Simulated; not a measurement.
The calculation used DFT PBE, scalar-relativistic, plane waves, PAW. Settings: cutoff 420 eV, Γ-centred meshes spaced at most about 0.3 Å⁻¹, and about 0.25 Å⁻¹ or finer for metals (2π included), Gaussian smearing. No spin polarisation.

All energies are static (0 K, no zero-point motion).

Compare these two cells of Li2Si2Au3, each relaxed at this level.

A.

```
CELL_PARAMETERS angstrom
4.30627 0.00000 0.00000
0.00000 4.30627 0.00000
0.00000 0.00000 6.20385
ATOMIC_POSITIONS crystal
Li 0.50000 0.00000 0.77153
Li 0.00000 0.50000 0.22847
Si 0.00000 0.50000 0.75547
Si 0.50000 0.00000 0.24453
Au 0.50000 0.50000 0.50000
Au 0.50000 0.50000 0.00000
Au 0.00000 0.00000 0.50000
```

B.

```
CELL_PARAMETERS angstrom
4.02921 -4.42318 0.00000
4.02921 4.42318 0.00000
0.00000 0.00000 3.36371
ATOMIC_POSITIONS crystal
Li 0.20720 0.20720 0.50000
Li 0.79280 0.79280 0.50000
Si 0.26813 0.73187 0.50000
Si 0.73187 0.26813 0.50000
Au 0.00000 0.50000 0.00000
Au 0.50000 0.00000 0.00000
Au 0.50000 0.50000 0.00000
```

**Question.** Which form is favoured at zero pressure, and by what margin per atom?

**Answer.** A is lower, by 24 meV/atom. A has space group P-4m2 (No. 115), 16.4 Å³/atom and no gap on its mesh; B has space group Cmmm (No. 65), 17.1 Å³/atom and no gap. Counting Au or Li atoms around Si (for each partner element, those within 1.25 times its shortest distance or 1.15 times the sum of covalent radii, where it is the nearest in units of that sum or under 1.3; a plus sign parts groups by distance over the sum of covalent radii), A has Si 6+6 and B has Si 6+4. The denser one is the lower, and pressure would at first widen the difference. In A, Li is surrounded by 2 Au at 2.58 Å, 4 Au at 2.73 Å, 5 Si at 2.93–3.05 Å and 1 Si at 3.27 Å; Si has 6 Au at 2.63–2.67 Å, 5 Li at 2.93–3.05 Å and 1 Li at 3.27 Å; around Au on its first site lie 4 Si at 2.67 Å, 4 Li at 2.73 Å and 6 Au at 3.04–3.10 Å; 2 more sites not described. In B, Li is surrounded by 6 Au at 2.80–2.90 Å, 2 Si at 2.90 Å, 2 Si at 3.13 Å and 3 Li at 3.34–3.36 Å; Si is surrounded by 6 Au at 2.63–2.65 Å, 2 Li at 2.90 Å, 2 Li at 3.13 Å and 2 Si at 3.36 Å; Au on a site of symmetry 2/m has 4 Si at 2.63 Å, 4 Li at 2.80 Å, 2 Au at 2.99 Å and 2 Au at 3.36 Å; 1 more site not described. Both come from invented guesses. The lowest form computed isn't among them: it has space group C2/m (No. 12), 17.7 Å³/atom and lies 66 meV/atom below the best shown.

The k mesh leaves some 4 meV/atom of noise in the energy of each metallic cell. These runs have no spin–orbit coupling, which can matter for Au. Cells relaxed within their symmetry can be saddle points. Some structure types and database cells were kept out of the candidates from the start, so a known form may be missing.
